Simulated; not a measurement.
Stackings of close-packed layers of BAs (tetrahedral net, letters for double layers), each relaxed to a stress under 0.05 GPa; h and k mark layers whose two neighbours have the same or different letters; energies count from the stacking AB (P6_3mc).

Theory: DFT PBEsol, scalar-relativistic, plane waves, PAW.

Plane waves to 420 eV, a k mesh through Γ of 12×12×2 on the computed 12-atom cell and Gaussian smearing (0.02 eV); no spin polarisation.

Start (ABABAC (khhhkh)):

```yaml
crystal:
  lattice:
    - [3.35440, 0.00000, 0.00000]
    - [-1.67720, 2.90499, 0.00000]
    - [0.00000, 0.00000, 16.66100]
  atoms:
    - { symbol: B, position: [0.00000, 0.00000, 0.00000] }
    - { symbol: As, position: [0.00000, 0.00000, 0.12500] }
    - { symbol: B, position: [0.33333, 0.66667, 0.16667] }
    - { symbol: As, position: [0.33333, 0.66667, 0.29167] }
    - { symbol: B, position: [0.00000, 0.00000, 0.33333] }
    - { symbol: As, position: [0.00000, 0.00000, 0.45833] }
    - { symbol: B, position: [0.33333, 0.66667, 0.50000] }
    - { symbol: As, position: [0.33333, 0.66667, 0.62500] }
    - { symbol: B, position: [0.00000, 0.00000, 0.66667] }
    - { symbol: As, position: [0.00000, 0.00000, 0.79167] }
    - { symbol: B, position: [0.66667, 0.33333, 0.83333] }
    - { symbol: As, position: [0.66667, 0.33333, 0.95833] }
```

What does the relaxation give?

The free energy falls by 1 meV/atom.

| Item | Value |
| --- | --- |
| excess energy (meV/atom) | -4.5 |
| spacing of like layers (Å) | 2.768 |
| a (Å) | 3.359 |
| gap on the mesh (eV) | 1.10 |

Relaxed structure:
```yaml
crystal:
  lattice:
    - [3.35943, 0.00000, 0.00000]
    - [-1.67971, 2.90935, 0.00000]
    - [0.00000, 0.00000, 16.60975]
  atoms:
    - { symbol: B, position: [0.00000, 0.00000, 0.00031] }
    - { symbol: As, position: [0.00000, 0.00000, 0.12430] }
    - { symbol: B, position: [0.33333, 0.66667, 0.16598] }
    - { symbol: As, position: [0.33333, 0.66667, 0.29127] }
    - { symbol: B, position: [0.00000, 0.00000, 0.33329] }
    - { symbol: As, position: [0.00000, 0.00000, 0.45840] }
    - { symbol: B, position: [0.33333, 0.66667, 0.50038] }
    - { symbol: As, position: [0.33333, 0.66667, 0.62560] }
    - { symbol: B, position: [0.00000, 0.00000, 0.66746] }
    - { symbol: As, position: [0.00000, 0.00000, 0.79146] }
    - { symbol: B, position: [0.66667, 0.33333, 0.83307] }
    - { symbol: As, position: [0.66667, 0.33333, 0.95848] }
```

It took 5.5 min on 1 thread of Arm Neoverse N1, with other jobs on the host, peak memory 0.58 GiB.